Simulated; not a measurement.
**SrMnO3 (Pm-3m): magnetic orders compared**

The task here is to estimate one member of a computed series from the others.

Computed with an electronic-structure code (DFT PBE, scalar-relativistic, plane waves, PAW, unless a step's input says otherwise).

## The system as given

It takes space group Pm-3m (No. 221, cubic). Conventional cell: a = 3.835 Å, b = 3.835 Å, c = 3.835 Å, α = 90.00°, β = 90.00°, γ = 90.00°. Sr (site symmetry m-3m) has 12 O at 2.71 Å as nearest neighbours. Around Mn (site symmetry m-3m) lie 6 O at 1.92 Å. O (site symmetry 4/mmm) is surrounded by 2 Mn at 1.92 Å and 4 Sr at 2.71 Å.

Coordinates:

```
CELL_PARAMETERS angstrom
3.83481 0.00000 0.00000
0.00000 3.83481 0.00000
0.00000 0.00000 3.83481
ATOMIC_POSITIONS crystal
Sr 0.50000 0.50000 0.50000
Mn 0.00000 0.00000 0.00000
O 0.50000 0.00000 0.00000
O 0.00000 0.50000 0.00000
O 0.00000 0.00000 0.50000
```

This cell comes from an earlier session at PBE: 11.279 Å³/atom at 0.00 GPa, on a 8×8×8 mesh.

Set-up of the first run:

File input.yaml:

```yaml
crystal:
  lattice:
    - [0.0, 3.8348058584, 3.8348058584]
    - [3.8348058584, 0.0, 3.8348058584]
    - [3.8348058584, 3.8348058584, 0.0]
  atoms:
    - { symbol: Sr, position: [0.25, 0.25, 0.25] }
    - { symbol: Mn, position: [0.0, 0.0, 0.0], spin: 3.0 }
    - { symbol: O, position: [-0.25, 0.25, 0.25] }
    - { symbol: O, position: [0.25, -0.25, 0.25] }
    - { symbol: O, position: [0.25, 0.25, -0.25] }
    - { symbol: Sr, position: [0.75, 0.75, 0.75] }
    - { symbol: Mn, position: [0.5, 0.5, 0.5], spin: 3.0 }
    - { symbol: O, position: [0.25, 0.75, 0.75] }
    - { symbol: O, position: [0.75, 0.25, 0.75] }
    - { symbol: O, position: [0.75, 0.75, 0.25] }
basis:
  ecutwfc: 420
  ecutrho_ratio: 4
kpoints:
  mp_grid: { grid: [6, 6, 6] }
hamiltonian:
  xc: pbe
scf:
  occupations: { method: gaussian, width: 0.05 }
  lower_state_search: "off"
output:
  forces: true
  stress: true
  eigenvalues: true
  populations: true
magnetization:
  spin_polarized: true
```

The run is started by

```console
$ dft run input.yaml --threads 2 --pin off --max-ram 5120MiB --backend cpu --events-out ev --progress --plain --runs-dir out
```

Among the steps run: Ferromagnetic, larger cell; Antiferromagnetic, propagation vector (1/2, 1/2, 1/2); Antiferromagnetic, propagation vector (0, 1/2, 1/2); Antiferromagnetic, propagation vector (0, 0, 1/2); No spin polarisation.

One of the session's tables, all rows but one given; the rest of the session is left out.

```
                                                order  above the lowest (meV/atom)  largest moment (μB)  pressure (GPa)
                                        ferromagnetic                            ?                    ?               ?
antiferromagnetic, propagation vector (1/2, 1/2, 1/2)                          0.0                 2.26            -1.8
  antiferromagnetic, propagation vector (0, 1/2, 1/2)                          7.4                 2.27            -1.5
    antiferromagnetic, propagation vector (0, 0, 1/2)                         16.8                 2.30            -0.8
                                 no spin polarisation                        210.7                 0.00            -4.9
```

Q: Estimate the row for ferromagnetic from the others.

As computed: above the lowest (meV/atom): 28.7; largest moment (μB): 2.36; pressure (GPa): 0.0. In the column «above the lowest (meV/atom)» it lies between antiferromagnetic, propagation vector (0, 0, 1/2) (16.8) and no spin polarisation (210.7).

The first row is the run of the earlier session that started with parallel moments (-1829.8214 eV/atom).

To keep in mind: Only these orders were tried, at zero temperature; the one found in experiment may not be among them.

Wall time of the runs, where recorded: PBE single point (8 runs, 5 to 10 atoms), 1.8 to 20 s each; PBE cell relaxation (10 atoms), 44 s. They ran on 2 threads of Arm Neoverse V1. This isn't a like-for-like benchmark. The hosts were shared, and the program was a development build.
